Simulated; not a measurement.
Level of theory: DFT PBE, scalar-relativistic, plane waves, PAW. All cells share a 420 eV cutoff and Γ-centred k meshes spaced about 0.3 Å⁻¹ or finer (0.25 for metals, 2π included). No spin polarisation.

Temperature and zero-point effects are left out.

Compare these two cells of Hf₄H₃, each relaxed at this level.

1.

```yaml
crystal:
  lattice:
    - [1.60034, 0.92396, 10.48832]
    - [-1.60034, 0.92396, 10.48832]
    - [0.00000, -1.84792, 10.48832]
  atoms:
    - { symbol: Hf, position: [0.12498, 0.12498, 0.12498] }
    - { symbol: Hf, position: [0.87502, 0.87502, 0.87502] }
    - { symbol: Hf, position: [0.37402, 0.37402, 0.37402] }
    - { symbol: Hf, position: [0.62598, 0.62598, 0.62598] }
    - { symbol: H, position: [0.24968, 0.24968, 0.24968] }
    - { symbol: H, position: [0.50000, 0.50000, 0.50000] }
    - { symbol: H, position: [0.75032, 0.75032, 0.75032] }
```

2.

```yaml
crystal:
  lattice:
    - [1.60741, 0.92804, 10.82301]
    - [-1.60741, 0.92804, 10.82301]
    - [0.00000, -1.85608, 10.82301]
  atoms:
    - { symbol: Hf, position: [0.12674, 0.12674, 0.12674] }
    - { symbol: Hf, position: [0.87326, 0.87326, 0.87326] }
    - { symbol: Hf, position: [0.29286, 0.29286, 0.29286] }
    - { symbol: Hf, position: [0.70713, 0.70713, 0.70713] }
    - { symbol: H, position: [0.23141, 0.23141, 0.23141] }
    - { symbol: H, position: [0.76859, 0.76859, 0.76859] }
    - { symbol: H, position: [0.00000, 0.00000, 0.00000] }
```

Problem. Which is lower in energy, and by how much?

Solution. They are level within the accuracy (5 meV/atom apart, with cell 2 the lower in these runs). Cell 1 has space group R-3m (No. 166), 13.3 Å³/atom and no gap on its mesh; cell 2 has space group R-3m (No. 166), 13.8 Å³/atom and no gap. Counting H atoms around Hf (those within 1.25 times the shortest such distance or 1.15 times the sum of covalent radii, 1.27 where that leaves under three; a plus sign parts nearer from farther groups; a slash parts the counts of unlike sites), cell 1 has Hf 3/6 and cell 2 has Hf 3/1+3. In cell 1, Hf on its first site has 6 H at 2.26–2.27 Å and 12 Hf at 3.20–3.23 Å; Hf on its second site has 3 H at 2.29 Å and 12 Hf at 3.16–3.23 Å; H on a site of symmetry 3m is surrounded by 6 Hf at 2.26–2.29 Å; 1 more site not described. In cell 2, Hf on its first site is surrounded by 3 H at 2.02 Å and 12 Hf at 3.19–3.36 Å; around Hf on its second site lie 1 H at 2.00 Å, 3 H at 2.27 Å and 12 Hf at 3.21–3.36 Å; around H on a site of symmetry 3m lie 4 Hf at 2.00–2.02 Å; 1 more site not described. Both come from trial cells of a structure search, whose lowest cell (P-42m, 14.2 Å³/atom) lies 107 meV/atom below the lower of the two.

The k mesh leaves some 4 meV/atom of noise in the energy of each metallic cell. These runs have no spin–orbit coupling, which can matter for Hf. With hydrogen, zero-point motion can shift such differences by 10 meV/atom or more. Cells relaxed within their symmetry can be saddle points. Some types were kept out of the candidates beforehand, so the set may lack a known form.

Run times: 3 of the runs behind this (PBE cell relaxation; inputs of 7 atoms) needed 73 s to 2.3 min of wall time each, on one thread of AMD EPYC 9R45 (Zen 5). Launch command: `dft run input.yaml --threads 1 --pin off --max-ram 2560MiB --backend cpu --events-out ev --progress --plain --runs-dir out`. The hosts were shared with other jobs. The program was a development build.
